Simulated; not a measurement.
Method: DFT PBE, scalar-relativistic, plane waves, PAW. All cells share a 420 eV cutoff and Γ-centred k meshes spaced at most about 0.3 Å⁻¹ (about 0.25 or finer for metals, 2π included). No spin polarisation.

All energies are static (0 K, no zero-point motion).

Compare these two cells of La₂OF₂, each relaxed at this level.

1.

```
La O F
1.0
     4.12105    0.00000    0.00000
    -2.06053    3.56894    0.00000
     0.00000    0.00000    6.65946
La O F
2 1 2
Direct
  0.66667 0.33333 0.21285
  0.33333 0.66667 0.78716
  0.00000 0.00000 0.00000
  0.66667 0.33333 0.79391
  0.33333 0.66667 0.20609
```

2.

```
La O F
1.0
     3.64753    0.00000    0.00000
    -1.82377    3.15886    0.00000
     0.00000    0.00000   17.11981
La O F
4 2 4
Direct
  0.00000 0.00000 0.65895
  0.00000 0.00000 0.34105
  0.00000 0.00000 0.15895
  0.00000 0.00000 0.84105
  0.66667 0.33333 0.75000
  0.33333 0.66667 0.25000
  0.66667 0.33333 0.08146
  0.33333 0.66667 0.91854
  0.33333 0.66667 0.58146
  0.66667 0.33333 0.41854
```

Problem. Which would you expect to be lower, and how large is the difference?

Solution. Cell 1 is lower, by 41 meV/atom. Cell 1 has space group P-3m1 (No. 164), 19.6 Å³/atom and a gap of 0.30 eV on its mesh; cell 2 has space group P6_3/mmc (No. 194), 19.7 Å³/atom and no gap. Counting F or O atoms around La (for each partner element, those within 1.25 times its shortest distance or 1.15 times the sum of covalent radii, where it is the nearest in units of that sum or under 1.3), cell 1 has La 7 and cell 2 has La 6. Both come from invented guesses. The lowest form computed isn't among them: it has space group P-3m1 (No. 164), 17.0 Å³/atom and lies 185 meV/atom below the best shown.

Kohn–Sham gaps at this level usually fall short of measured ones. Cells relaxed within their symmetry can be saddle points. Some candidate types were left out of the draw beforehand, so a known form may be missing.
